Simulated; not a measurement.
This guess for TaF3 is about to be relaxed.

```
Ta F
1.0
     3.10329    0.00000    0.00000
     0.80516    3.71120    0.00000
     1.08037    1.40892    5.53427
Ta F
1 3
Cartesian
  2.0918 0.7045 2.7671
  0.9428 2.5601 2.7671
  1.5516 0.0000 0.0000
  2.4944 2.5601 2.7671
```

These are results of DFT PBE, scalar-relativistic, plane waves, PAW, not measurements. Cutoff 420 eV, Gaussian smearing, Γ-centred meshes. Cell and atoms relax first on a coarse mesh and then on a finer one. In between, the cell is made exact in the group found at 0.06 Å. In metals the finer mesh still leaves noise of several meV/atom or more. The steps can't lower the symmetry of their start. Collinear spin is switched on along the way, since trial moments persisted in a coarse test.

A guess keeps its type if space group and coordination stay and the shape of the cell changes little (axis ratios within about 15 %, angles within 6°); the volume may change.

Question: Does this structure survive the relaxation?

Answer: It doesn't keep its type. The symmetry goes from P-1 (No. 2) to R-3m (No. 166). The volume per atom grows by 11.5 %, from 15.9 to 17.8 Å³. The shortest distance goes from 1.55 Å (F–F) to 2.08 Å (Ta–F). Counting neighbours within 15 % of an atom's shortest distance, the start has F 2/8, Ta 4 and the end F 2, Ta 6. In detail, at the end around Ta lie 6 F at 2.08 Å; F has 2 Ta at 2.08 Å.

```cif
data_structure
_symmetry_space_group_name_H-M 'P 1'
_symmetry_Int_Tables_number 1
_cell_length_a 4.1624
_cell_length_b 4.1624
_cell_length_c 4.1624
_cell_angle_alpha 95.409
_cell_angle_beta 95.409
_cell_angle_gamma 95.409
_cell_volume 71.09
loop_
_atom_site_label
_atom_site_type_symbol
_atom_site_fract_x
_atom_site_fract_y
_atom_site_fract_z
_atom_site_occupancy
Ta1 Ta 0.50000 0.50000 0.50000 1
F1 F 0.00000 0.50000 0.50000 1
F2 F 0.50000 0.00000 0.50000 1
F3 F 0.50000 0.50000 0.00000 1
```

Energies over the elements count from the elements' standard structures at the same level (F₂ as a molecule), with no fitted energy shifts.

Question: At what energy does it end?

Answer: −2.42 eV/atom. It lies below the elements, which doesn't yet make it stable against other compounds or structures.

The last run used collinear spin, a 12×12×12 mesh for its 4-atom cell and Gaussian smearing of 0.10 eV. These runs have no spin–orbit coupling, which can matter for Ta. Another magnetic order may lie lower. A structure relaxed within its symmetry needn't be a true minimum.

In counts of neighbours, a slash parts the counts of unlike sites.

Wall times with 4 atoms in the input, where recorded: PBE single point (3 runs), 3.3 to 15 s each; PBE cell relaxation (3 runs), 92 s to 11 min each. They ran on one thread of Intel Xeon 6975P-C (Granite Rapids). Launch command: `dft run input.yaml --threads 1 --pin off --max-ram 2560MiB --backend cpu --events-out ev --progress --plain --runs-dir out`. Each time covers all that its run computed. The hosts were shared, so the times are rough. The program was a development build.
